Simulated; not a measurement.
Which arrangement of a defect in rocksalt LiH is lowest?

Calculated with an electronic-structure code (density functional theory, PAW, plane waves); no spin–orbit coupling unless a column names it. Supercell H30Mg2Li32, charge 0, a = 7.960 Å, b = 7.960 Å, c = 7.960 Å, α = 90.00°, β = 90.00°, γ = 90.00°, the single k point (¼, ¼, ¼) without its symmetry partners. All starts hold the same atoms, so total energies compare directly. Each was relaxed with PBEsol in a fixed cell; other functionals are single points on PBEsol atoms.

Starts (places in fractions of the cell):
- start 1: Mg started on a H site and Mg started on a H site, 4.87 Å apart on the ideal sites at (0.250, 0.500, 0.500; 0.000, 0.250, 0.000)
- start 2: Mg started on a H site and Mg started on a H site, 6.89 Å apart on the ideal sites at (0.250, 0.500, 0.500; 0.750, 0.000, 0.000)
- start 3: Mg started on a H site and Mg started on a H site, 3.98 Å apart on the ideal sites at (0.250, 0.500, 0.500; 0.250, 0.000, 0.500)
- start 4: Mg started on a H site and Mg started on a H site, 2.81 Å apart on the ideal sites at (0.250, 0.500, 0.500; 0.000, 0.250, 0.500)

Question: Which start is likely to end lowest, and by about how much?

Answer: PBEsol: start 4, by 0.46 eV over the next; r²SCAN: start 4, by 0.46 eV over the next.

| start | PBEsol energy above the lowest (eV) | r²SCAN energy above the lowest (eV) | moment (μB; PBEsol, r²SCAN) | nearest atoms at the end (Å) |
| --- | --- | --- | --- | --- |
| start 1 | 1.33 | 1.48 | 0 (no spin) | H 1.88, H 1.94, Li 2.36, Li 2.38 |
| start 2 | 0.46 | 0.46 | 0 (no spin) | H 2.01, H 2.05, H 2.09, H 2.14 |
| start 3 | 0.61 | 0.72 | 0 (no spin) | H 2.02, H 2.15, H 2.16, Li 2.42 |
| start 4 | 0.00 | 0.00 | 0 (no spin) | H 1.97, H 2.02, H 2.15, H 2.16 |

The functionals agree on the lowest. By r²SCAN the Boltzmann weight of the second against the lowest is about 0.005 at 1000 K, before site counts and vibrations. In start 3 the two lie half a cell apart, so each meets a partner on both sides. In start 1, start 2, start 3, start 4 an atom moved over 1.2 Å, so the end is another structure than the start's name says.

Nearest atoms count from the first placed atom, else from the first vacant site. Each end is a point of small forces, not tested as a minimum, and a lower structure may exist that no start reached.

Wall-clock times with 64 atoms in the input: r2SCAN single point (4 runs), 5.4 to 9.6 s each; PBEsol relaxation (4 runs), 34 to 97 s each. They ran on 8 threads of various AMD EPYC and Intel Xeon processors. Launch command: `dft run in.yaml --threads 8 --pin off --max-ram 13300MiB --runs-dir r --events-out ev --progress --plain`. Each time covers all that its run computed. The hosts were shared, and the program was a development build.
